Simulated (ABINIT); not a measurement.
A calculation with ABINIT 10.8.3 (patched build) of TiAs (native input, structure typed inline):

The input run.abi:

```
# Pseudopotentials
pp_dirpath "./"
pseudos "Ti.GGA_PBE-JTH.xml, As.GGA_PBE-JTH.xml"

# Structure
acell 3*1.0
rprim
     0.0000000000     5.4453781089     5.4453781089
     5.4453781089     0.0000000000     5.4453781089
     5.4453781089     5.4453781089     0.0000000000
ntypat 2
znucl 22 33
natom 2
typat 1 2
xred
     0.0000000000     0.0000000000     0.0000000000
     0.7500000000     0.7500000000     0.7500000000

# Plane-wave basis
ecut 15.0
pawecutdg 30.0
pawxcdev 0

# k points
kptopt 1
ngkpt 8 8 8
nshiftk 1
shiftk 0.0 0.0 0.0

# Exchange and correlation
ixc 11

# Bands and occupations
nband 18
occopt 3
tsmear 0.05 eV

# SCF cycle
nstep 100
tolvrs 1.0e-9

# Output
iomode 3
prtwf 0
prtden 0
prteig 0
prtebands 0
enunit 2
```

Potentials or basis: JTH PAW PBE v2.0.

Run with:

```console
$ abinit run.abi > log 2>&1
```

The cell was built by a generator and needn't be a form met in nature.

Task: Write the same calculation in another form: ASE script, structure typed inline.

Result: As run:

The input run.py:

```python
import json, os
import numpy as np
from ase.units import GPa
from ase.calculators.abinit import Abinit, AbinitProfile
from ase import Atoms

atoms = Atoms(['Ti', 'As'],
              cell=[[0.0, 2.88157, 2.88157], [2.88157, 0.0, 2.88157], [2.88157, 2.88157, 0.0]],
              scaled_positions=[[0.0, 0.0, 0.0], [0.75, 0.75, 0.75]],
              pbc=True)

profile = AbinitProfile(command='abinit', pp_paths=[os.path.abspath('pseudos')])
params = dict(
    pps='pawxml', xc='PBE',
    ecut=408.1708,
    pawecutdg=816.3416,
    pawxcdev=0,
    kptopt=1,
    ngkpt=[8, 8, 8],
    nshiftk=1,
    shiftk=[0.0, 0.0, 0.0],
    ixc=11,
    nband=18,
    occopt=3,
    tsmear=0.05,
    nstep=100,
    tolvrs=1e-09,
    prtwf=0,
    prtden=0,
)

atoms.calc = Abinit(profile=profile, directory='run', **params)
energy = atoms.get_potential_energy()
forces = atoms.get_forces()
stress = atoms.get_stress()
print(f'energy {energy:.6f} eV')
print('forces (eV/A)')
print(np.round(forces, 5))
print('stress (GPa, Voigt, tension positive)', np.round(stress / GPa, 4))
json.dump(dict(energy=energy, forces=forces.tolist(), stress=stress.tolist(), cell=atoms.cell.tolist(), frac=atoms.get_scaled_positions(wrap=False).tolist()), open('results.json', 'w'))
```

Potentials or basis: JTH PAW PBE v2.0.

Run with:

```bash
$ python run.py
```

Both were run:

|  | native input, structure typed inline | ASE script, structure typed inline |
| --- | --- | --- |
| Pressure | 0.2 GPa | 0.2 GPa |
| Band gap on the k mesh | none (metal or under the smearing width) | none (metal or under the smearing width) |
| Valence electrons inside the program's atomic spheres | Ti 10.10; As 12.81 | Ti 10.10; As 12.81 |

Keys that steer only the numerical path or the files written may differ.

Of two timed runs behind this (PBE single point; inputs of 2 atoms), the shorter took 27 s of wall time and the longer 28 s, on one thread of Arm Neoverse V1. The hosts were shared, so the times are rough.
